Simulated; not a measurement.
Input, command and steps of a relaxation.

```yaml
crystal:
  lattice:
    - [4.1126765273, 2.3679522421, -0.0074287635]
    - [-0.0648163088, 4.8344448292, 4.6374277195]
    - [4.0464149025, -2.2669085361, 4.4139428844]
  atoms:
    - { symbol: Cu, position: [0.024451476, 0.9604725577, 0.2929539158] }
    - { symbol: Cu, position: [0.5538802581, 0.7825989362, 0.4552640935] }
    - { symbol: Cu, position: [0.4612315247, 0.5459224667, 0.2074283441] }
    - { symbol: Rh, position: [0.0474504411, 0.6191408491, 0.6154276375] }
    - { symbol: Rh, position: [0.543953612, 0.4535963857, 0.7848690858] }
    - { symbol: Rh, position: [0.9701572271, 0.6901329201, 0.0559277383] }
    - { symbol: Ag, position: [0.5436989267, 0.1117440951, 0.135067186] }
    - { symbol: Ag, position: [0.9778479801, 0.0276874844, 0.6983648702] }
    - { symbol: Ag, position: [0.4600272195, 0.8723147895, 0.8762505495] }
    - { symbol: Ir, position: [0.0308409343, 0.3172868373, 0.960561776] }
    - { symbol: Ir, position: [0.9563089155, 0.3762423359, 0.3768211866] }
    - { symbol: Ir, position: [0.4478906459, 0.2367641416, 0.5388217106] }
  symmetry: { detect: false }
basis:
  ecutwfc: 420
kpoints:
  mp_grid: { grid: [5, 4, 4] }
hamiltonian:
  xc: pbe
scf:
  occupations: { method: gaussian, width: 0.1 }
  lower_state_search: "off"
output:
  forces: true
  stress: true
  eigenvalues: true
relax:
  adjacent_minimum: "off"
  f_tol: 0.04
  max_steps: 25
  cell: { stress_tol: 0.3 }
```

```bash
dft run input.yaml --threads 4 --pin off --max-ram 9216MiB --backend cpu --events-out ev --progress --plain --runs-dir out
```

These are results of DFT PBE, scalar-relativistic, plane waves, PAW, not measurements.

Of 4 frames 3 are shown, positions in Å and forces in eV/Å; the SCF threshold varies from step to step. Steps run on the plane waves of an earlier cell, with a Pulay correction in the pressure. The basis is chosen afresh for the last frame, the zero of the energies, and at times for earlier ones too; energy and pressure can step there, also at an unchanged geometry. Where two frames share a geometry here, they differ by under 2 meV/atom and 0.3 GPa.

```xyz
12
Lattice="4.1127 2.3680 -0.0074 -0.0648 4.8344 4.6374 4.0464 -2.2669 4.4139" Properties=species:S:1:pos:R:3:forces:R:3 pbc="T T T" step=1 free_energy_over_end_meV_per_atom=0.60 pressure_GPa=0.13
Cu    1.2237    4.0372    5.7470    0.0162    0.0183   -0.0293
Cu    4.0694    4.0630    5.6346    0.0111   -0.0068   -0.0016
Cu    2.7009    3.2612    3.4438    0.0195    0.0004    0.0093
Rh    2.6453    1.7104    5.5873    0.0610    0.0715   -0.0003
Rh    5.3836    1.7017    5.5638    0.0282    0.0370   -0.0088
Rh    4.1715    5.5069    3.4401    0.0234   -0.0108   -0.0526
Ag    2.7754    1.5215    1.1103    0.0305    0.0265    0.0238
Ag    6.8457    0.8662    3.2037    0.0011   -0.0251    0.0518
Ag    5.3811    3.3201    7.9096   -0.0388   -0.0313    0.0347
Ir    3.9931   -0.5706    5.7110   -0.0706   -0.0023   -0.0443
Ir    5.4334    3.2292    3.4010   -0.0338   -0.0614   -0.0306
Ir    4.0070    0.9837    3.4730   -0.0478   -0.0160    0.0478
12
Lattice="4.0973 2.3687 -0.0070 -0.0756 4.8562 4.6400 4.0401 -2.2821 4.4120" Properties=species:S:1:pos:R:3:forces:R:3 pbc="T T T" step=2 free_energy_over_end_meV_per_atom=0.09 pressure_GPa=-0.07
Cu    1.2176    4.0557    5.7470    0.0249    0.0051   -0.0078
Cu    4.0537    4.0774    5.6371   -0.0002    0.0114    0.0037
Cu    2.6884    3.2678    3.4441    0.0052   -0.0021    0.0038
Rh    2.6406    1.7257    5.5891   -0.0185    0.0084    0.0082
Rh    5.3683    1.7089    5.5623    0.0273   -0.0175    0.0164
Rh    4.1516    5.5148    3.4347   -0.0034   -0.0223   -0.0119
Ag    2.7703    1.5256    1.1140   -0.0033    0.0278   -0.0104
Ag    6.8216    0.8501    3.2115   -0.0252   -0.0154   -0.0036
Ag    5.3546    3.3173    7.9162   -0.0021    0.0098    0.0060
Ir    3.9760   -0.5736    5.7022    0.0022    0.0364    0.0112
Ir    5.4060    3.2259    3.3961    0.0019   -0.0007   -0.0114
Ir    3.9860    0.9790    3.4779   -0.0087   -0.0407   -0.0042
12
Lattice="4.0887 2.3698 -0.0077 -0.0777 4.8606 4.6405 4.0325 -2.2861 4.4127" Properties=species:S:1:pos:R:3:forces:R:3 pbc="T T T" step=4 free_energy_over_end_meV_per_atom=0.00 pressure_GPa=0.07
Cu    1.2188    4.0621    5.7451    0.0174    0.0029   -0.0014
Cu    4.0441    4.0834    5.6389   -0.0088    0.0081    0.0070
Cu    2.6833    3.2673    3.4447   -0.0001   -0.0040    0.0037
Rh    2.6332    1.7290    5.5902   -0.0097   -0.0014   -0.0079
Rh    5.3598    1.7092    5.5638   -0.0047    0.0055   -0.0018
Rh    4.1413    5.5150    3.4333    0.0002   -0.0003    0.0101
Ag    2.7666    1.5333    1.1128    0.0081    0.0053    0.0037
Ag    6.8021    0.8431    3.2117   -0.0016    0.0045   -0.0102
Ag    5.3399    3.3161    7.9187   -0.0007   -0.0091   -0.0033
Ir    3.9681   -0.5704    5.7029   -0.0010   -0.0084    0.0066
Ir    5.3928    3.2236    3.3936    0.0008   -0.0042    0.0006
Ir    3.9749    0.9715    3.4786    0.0001    0.0011   -0.0072
```

It took 100 s on 4 threads of AMD EPYC 7R43 64-Core Processor (Zen 3), with other jobs on the host, peak memory 1.3 GiB.

The k mesh is coarse. Spin–orbit coupling is left out, which can shift energies with elements as heavy as these.